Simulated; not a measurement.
Theory: DFT PBE, scalar-relativistic, plane waves, PAW, and for the lanthanide a 4f-in-core norm-conserving potential. Settings: cutoff 690 eV, Γ-centred meshes spaced at most about 0.3 Å⁻¹, and about 0.25 Å⁻¹ or finer for metals (2π included), Gaussian smearing. No spin polarisation.

Each guess is relaxed in cell and atoms at zero pressure, on a coarse mesh first where it starts far from rest and then on a converged one. The steps can't lower the symmetry of the start, but it can rise. Energies are static (0 K, no zero-point motion).

Two unrelaxed guesses for HoAs:

A.

```cif
data_structure
_symmetry_space_group_name_H-M 'P4/mmm'
_symmetry_Int_Tables_number 123
_cell_length_a 3.5704
_cell_length_b 3.5704
_cell_length_c 3.7911
_cell_angle_alpha 90.000
_cell_angle_beta 90.000
_cell_angle_gamma 90.000
_cell_volume 48.33
loop_
_atom_site_label
_atom_site_type_symbol
_atom_site_symmetry_multiplicity
_atom_site_Wyckoff_symbol
_atom_site_fract_x
_atom_site_fract_y
_atom_site_fract_z
_atom_site_occupancy
Ho1 Ho 1 d 0.50000 0.50000 0.50000 1
As1 As 1 a 0.00000 0.00000 0.00000 1
```

B.

```cif
data_structure
_symmetry_space_group_name_H-M 'Fm-3m'
_symmetry_Int_Tables_number 225
_cell_length_a 5.7976
_cell_length_b 5.7976
_cell_length_c 5.7976
_cell_angle_alpha 90.000
_cell_angle_beta 90.000
_cell_angle_gamma 90.000
_cell_volume 194.87
loop_
_atom_site_label
_atom_site_type_symbol
_atom_site_symmetry_multiplicity
_atom_site_Wyckoff_symbol
_atom_site_fract_x
_atom_site_fract_y
_atom_site_fract_z
_atom_site_occupancy
Ho1 Ho 4 b 0.50000 0.00000 0.00000 1
As1 As 4 a 0.00000 0.00000 0.00000 1
```

Question: Which guess leads to the lower structure, and by how much?

Answer: B ends lower, by 0.50 eV/atom. A: P4/mmm at 24.2 Å³/atom → P4/mmm (tetragonally distorted caesium chloride type) at 22.0 Å³/atom; B: Fm-3m at 24.4 Å³/atom → Fm-3m (rock salt type) at 24.2 Å³/atom. Counting As atoms around Ho (those within 1.25 times the shortest such distance or 1.15 times the sum of covalent radii, 1.27 where that leaves under three), the end of A has Ho 8 and the end of B has Ho 6. End of A. Conventional cell: a = 3.691 Å, c = 3.228 Å. Ho has 8 As at 3.07 Å, 2 Ho at 3.23 Å and 4 Ho at 3.69 Å; As is surrounded by 8 Ho at 3.07 Å, 2 As at 3.23 Å and 4 As at 3.69 Å. End of B. Conventional cell: a = 5.787 Å. Ho has 6 As at 2.89 Å; around As lie 6 Ho at 2.89 Å.

Ends held by symmetry can be saddle points.

The lanthanide is trivalent by construction, without f bands, f moments or other valences.
